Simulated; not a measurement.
Two states of EuTi2Cu

```yaml
crystal:
  lattice:
    - [4.54439, 0.00417, 0.01185]
    - [0.00417, 4.52950, -0.02061]
    - [0.01024, -0.01781, 3.98512]
  atoms:
    - { symbol: Eu, position: [0.51275, 0.50012, 0.01597] }
    - { symbol: Cu, position: [0.00507, 0.00437, 0.98156] }
    - { symbol: Ti, position: [0.02338, 0.51366, 0.51706] }
    - { symbol: Ti, position: [0.50703, 0.00081, 0.48114] }
```

Level: PBE, with U_eff = 6.24 eV on Cu d, U_eff = 4.86 eV on Eu f, U_eff = 4.52 eV on Ti d (all-electron-ortho-atomic projectors); 420 eV; 4×4×5 (shifted by 0, 0.5, 0 steps) mesh; fermi-dirac occupations (width 0.035 eV); the program, fixed geometry.

State A: Eu1 up, Ti3 up, Ti4 down (collinear spin). State B: Eu1 up, Ti3 down, Ti4 up (collinear spin).

Problem. Which state is lower, and how do they differ?

Solution. State A is lower by 4.5 meV an atom at zero smearing. So small a gap isn't resolved on this mesh where a state is a metal.

```
state  free energy (meV/atom)  largest moment in a small sphere (μB)  net moment (μB/cell)  gap on mesh (eV)  pressure (GPa)  largest force (eV/Å)
    A                     0.0                                   6.96                  7.77             metal            11.0                  0.51
    B                     4.5                                   6.96                  7.72             metal            10.8                  0.67
```

Origin: a cell with a point defect, so it need not be a known compound. Caveats: the k mesh is coarse if the cell is a metal; atoms or cell far from equilibrium.

Timing: of two timed runs behind this (inputs of 4 atoms), the shorter took 90 s of wall time and the longer 1.8 min, on one thread (processor not recorded). The program was a development build.
